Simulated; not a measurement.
An input (plane waves, PAW) for BaS in the zincblende structure that has something wrong with it:

```yaml
crystal:
  lattice:
    - [0.0, 3.4687019119, 3.4687019119]
    - [3.4687019119, 0.0, 3.4687019119]
    - [3.4687019119, 3.4687019119, 0.0]
  atoms:
    - { symbol: Ba, position: [0.0, 0.0, 0.0] }
    - { symbol: S, position: [0.25, 0.25, 0.25] }
basis:
  ecutwfc: 420
  ecutrho_ratio: 4
kpoints:
  mp_grid: { grid: [8, 8, 8] }
hamiltonian:
  xc: pbesol
scf:
  occupations: { method: gaussian, width: 0.05 }
  max_iter: 3
output:
  forces: true
  stress: true
```

Launched as:
```sh
dft run input.yaml --threads 4 --pin off --max-ram 4096MiB --backend cpu --events-out ev --progress --plain --runs-dir out
```

Task: What is wrong with it?

Result: Too few SCF iterations. Against the sound input: scf.max_iter: 3.

What the program printed:

```
SCF iter   1: F=—  HF=-6751.236383 eV  |F-HF|=—  |Δ(HF+E_count)|=         —  Δρ=1.90e-3  dr2=4.59e-3  ethr=1.77e-3  ⟨swp⟩=1.0  Hψ=3490  notcnv=0
SCF iter   2: F=—  HF=-6751.237799 eV  |F-HF|=—  |Δ(HF+E_count)|=   1.42e-3  Δρ=7.78e-4  dr2=9.32e-4  ethr=2.87e-5  ⟨swp⟩=1.0  Hψ=1063  notcnv=0
SCF iter   3: F=—  HF=-6751.238291 eV  |F-HF|=—  |Δ(HF+E_count)|=   4.92e-4  Δρ=4.26e-4  dr2=1.72e-4  ethr=5.82e-6  ⟨swp⟩=1.0  Hψ=907  notcnv=0
```

```
Error: did not converge after 3 iterations: dr2 = 1.72e-4 (threshold 1.00e-7), under the density mixer `msr1`, which `scf.mixing.algorithm: auto` chose by the deck's other keys (type `scf.mixing.algorithm: msr1` to keep it); raise `scf.max_iter`, which need not help a stalled SCF, or adjust the mixing (`scf.mixing`) or, under a smearing, its width (`scf.occupations.width`, in either direction: another width is another result); this SCF holds its density and magnetisation to the symmetry operations that it keeps, and cannot end on a state that breaks one of them: if the state sought breaks one, re-run with `crystal.symmetry.detect: false`, without `crystal.symmetry.time_reversal: true`, on a non-collinear deck whose state breaks time reversal, with `crystal.symmetry.time_reversal: false` beside it (there exact exchange or a DFT+U term alone can polarise the run; a magnetic state wants starting …
```

The run ended without convergence.  The run before the change (PBEsol, 420 eV, 8×8×8 mesh) gave:

```tsv
run	P (GPa)	gap on the mesh (eV)	cell moment (μB)	largest force component (eV/Å)
sound	0.0	2.67	–	0.000
```

This is a trial structure; measured cells of the compound in the Crystallography Open Database are in space group Fm-3m (rock salt).

Of that run: Kohn–Sham gaps of semilocal functionals lie under measured ones, often by a third or more.

Run times: of two timed runs behind this (inputs of 2 atoms; 1 unconverged or failed), the shorter lasted 1.3 s of wall time and the longer 10 s, on 4 threads (processor not recorded). The program was a development build.
